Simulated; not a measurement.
## Equation of state of vanadium, omega (AlB2-type)

These are results of DFT, BLYP, plane waves (420 eV) with PAW, scalar-relativistic, not measurements. The PAW files were generated under PBE, with cores re-solved for the functional.

The cell is scaled uniformly from the relaxed one, with fractional coordinates and shape fixed. Energies are extrapolated to zero smearing, pressures are those at the given smearing. Magnetic state: spin not included.

```
V (Å³/atom)  E − E₀ (meV/atom)  P (GPa)
     12.402              120.8    26.36
     12.966               48.7    15.72
     13.529               10.5     7.02
     14.093                0.0    -0.10
     14.657               12.3    -5.93
     15.221               43.0   -10.70
     15.784               88.9   -14.60
```

(1) Fit a third-order Birch-Murnaghan equation.

## Answers

(1) V₀ = 14.05 Å³/atom, B₀ = 162 GPa, B₀′ = 4.0.

Time and hardware: 7 timed runs behind this (BLYP equation of state; inputs of 3 atoms) took 2.2 to 3.7 s of wall time each (median 2.8 s), on 2 threads of Arm Neoverse V1. The hosts were shared, and the program was a development build.
